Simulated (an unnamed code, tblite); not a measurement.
## A script for SrCaTe2 (GFN2-xTB)

These are simulated results from tblite 0.8.0, not measurements. The cell was built from a prototype and was relaxed with r2SCAN in plane waves (unnamed code). It may be hypothetical. All runs are without spin polarisation.

Space group R-3m (No. 166), trigonal; a = 4.626 Å, c = 22.677 Å in the conventional setting, 35.02 Å³ an atom. Sr is surrounded by 6 Te at 3.33 Å; Ca is surrounded by 6 Te at 3.22 Å; Te is surrounded by 3 Ca at 3.22 Å and 3 Sr at 3.33 Å.

tblite solves periodic systems at the zone centre alone, so the script builds a cluster of 3×3×1 conventional cells (108 atoms), which folds in a coarse mesh of k points.

Input script:

```python
import json
from ase import Atoms
from ase.build import make_supercell
from ase.units import Bohr, GPa, Hartree
from tblite.interface import Calculator

atoms = Atoms(['Sr', 'Ca', 'Te', 'Te'],
              cell=[[2.312961, 1.335389, 7.558977], [-2.312961, 1.335389, 7.558977], [0.0, -2.670777, 7.558977]],
              scaled_positions=[[1.0, 0.0, 0.0], [0.5, 0.5, 0.5], [0.245746, 0.245746, 0.245746], [0.754254, 0.754254, 0.754254]],
              pbc=True)
cluster = make_supercell(atoms, [[3, -3, 0], [0, 3, -3], [1, 1, 1]])
calc = Calculator('GFN2-xTB', cluster.numbers, cluster.positions / Bohr, lattice=cluster.cell[:] / Bohr, periodic=cluster.pbc)
calc.set('temperature', 0.02 / Hartree)
calc.set('max-iter', 150)
res = calc.singlepoint()
levels = res.get('orbital-energies') * Hartree
nv = round(res.get('orbital-occupations').sum() / 2)
cells = len(cluster) // len(atoms)
out = {'energy_per_cell': res.get('energy') * Hartree / cells, 'homo': levels[nv - 1], 'lumo': levels[nv],
       'stress': (-res.get('virial') * Hartree / cluster.get_volume() / GPa).tolist(), 'charges': res.get('charges')[:len(atoms)].tolist(), 'electrons': 2 * nv / cells}
json.dump(out, open('results.json', 'w'))
for key, value in out.items():
    print(key, value)
```

Command: `python run.py`.

What it printed:

```
------------------------------------------------------------
  cycle        total energy    energy error   density error
------------------------------------------------------------
      1     -158.1372583172  -1.5846745E+02   5.0476248E-01
      2      69.10131267727   2.2723857E+02   1.1382485E+00
      3     -179.7426887933  -2.4884400E+02   7.0409913E-01
      4     -170.8939514978   8.8487373E+00   2.9812336E-01
      5     -193.2036865009  -2.2309735E+01   5.1215825E-01
      6     -193.4299202544  -2.2623375E-01   5.1934297E-01
      7     -190.7114588916   2.7184614E+00   8.0371965E-01
      8     -196.3905277295  -5.6790688E+00   6.3697331E-02
      9     -196.6223556922  -2.3182796E-01   1.1398197E-01
     10     -196.7351963129  -1.1284062E-01   5.6542768E-02
     11     -196.8080007305  -7.2804418E-02   2.4108932E-02
     12     -196.8514268263  -4.3426096E-02   1.4201711E-02
     13     -196.8552812180  -3.8543918E-03   1.2178484E-02
     14     -196.8578047394  -2.5235214E-03   9.3114916E-03
     15     -196.8596948208  -1.8900814E-03   7.1840794E-03
     16     -196.8606965550  -1.0017341E-03   6.5293647E-03
     17     -196.8614773061  -7.8075110E-04   6.4121753E-03
     18     -196.8617966010  -3.1929494E-04   6.1680424E-03
     19     -196.8627801857  -9.8358468E-04   5.0628622E-03
     20     -196.8629721605  -1.9197480E-04   4.8236234E-03
     21     -196.8629478114   2.4349124E-05   4.8546354E-03
     22     -196.8638663257  -9.1851433E-04   3.5449568E-03
     23     -196.8642312263  -3.6490064E-04   2.9567651E-03
     24     -196.8644971386  -2.6591222E-04   2.4784756E-03
     25     -196.8645410456  -4.3907013E-05   2.3956495E-03
     26     -196.8645690280  -2.7982431E-05   2.3335660E-03
     27     -196.8646630674  -9.4039384E-05   2.1388835E-03
     28     -196.8648671213  -2.0405392E-04   1.6128845E-03
     29     -196.8649122118  -4.5090485E-05   1.4602959E-03
     30     -196.8649404135  -2.8201686E-05   1.3551978E-03
     31     -196.8649386740   1.7394304E-06   1.3562530E-03
     32     -196.8650228349  -8.4160804E-05   9.7011829E-04
     33     -196.8650773184  -5.4483513E-05   7.0970290E-04
     34     -196.8651016458  -2.4327475E-05   5.7015192E-04
     35     -196.8651020019  -3.5604037E-07   5.6576134E-04
     36     -196.8651245389  -2.2537009E-05   3.8855084E-04
     37     -196.8651316048  -7.0659011E-06   3.0351696E-04
     38     -196.8651323892  -7.8444913E-07   2.9079893E-04
     39     -196.8651389535  -6.5642400E-06   1.7465188E-04
     40     -196.8651415331  -2.5796300E-06   9.4700382E-05
     41     -196.8651418787  -3.4561305E-07   8.5819630E-05
     42     -196.8651421649  -2.8622784E-07   7.6801352E-05
     43     -196.8651426442  -4.7927892E-07   8.6881849E-05
     44     -196.8651426730  -2.8774650E-08   7.9191090E-05
     45     -196.8651426741  -1.1153816E-09   7.3306634E-05
     46     -196.8651426751  -1.0109034E-09   8.4929753E-05
     47     -196.8651426773  -2.1744881E-09   7.0819253E-05
     48     -196.8651426674   9.9219619E-09   7.9305381E-05
     49     -196.8651426271   4.0282828E-08   1.0523975E-04
     50     -196.8651426675  -4.0370594E-08   8.7785875E-05
     51     -196.8651426952  -2.7730323E-08   7.0109306E-05
     52     -196.8651426983  -3.1378420E-09   8.0975640E-05
     53     -196.8651427174  -1.9045245E-08   6.2377527E-05
     54     -196.8651427296  -1.2245295E-08   3.2425216E-05
     55     -196.8651427294   1.9358026E-10   3.3178853E-05
     56     -196.8651427281   1.3499175E-09   3.7708599E-05
     57     -196.8651427272   9.3353947E-10   3.0372139E-05
     58     -196.8651427282  -1.0533654E-09   1.4761859E-05
------------------------------------------------------------

energy_per_cell -198.40642198219794
homo -7.890139090160562
lumo -7.1070834780263175
stress [[-0.1978950878349056, -0.00010339493305135174, 2.007544524437408e-06], [-0.00010339493305131071, -0.19801456163940317, -1.6505278925430882e-06], [2.0075445244975315e-06, -1.6505278925299598e-06, -0.27246025326050743]]
charges [0.1910925795822515, 0.3116963326312217, -0.251416242509683, -0.25141930870100493]
electrons 16.0
```

The cycle table is in hartree for the whole cluster, and the lines after it are in eV (the energy for one cell). The printed stress is in GPa and positive in compression, and the pressure is its mean diagonal.

GFN2-xTB gives a gap of 0.78 eV. On the same cell, plane-wave PBE (unnamed code, 6×6×6 k points and the special points) gives a gap of 1.64 eV and r2SCAN a gap of 2.05 eV; on shared hosts these took about 13 and 25 core-seconds on the 4-atom cell. Spin-orbit coupling, left out in all these runs, can cut or reorder the gap by tenths of an eV, up to about 1 eV with Pb or Bi. xTB was fitted to molecules, so gaps, charges and pressures of solids can be far off, and the gap also depends on the size of the cluster.

The pressure on this cell is -0.2 GPa (positive in compression).

xTB was fitted mostly to molecules, and a small cluster samples few k points, so gaps, pressures and kinks along a curve can be far from a solid's.

No spin-orbit coupling is included; it can move band edges with weight on the heavy atoms by tenths of an eV.
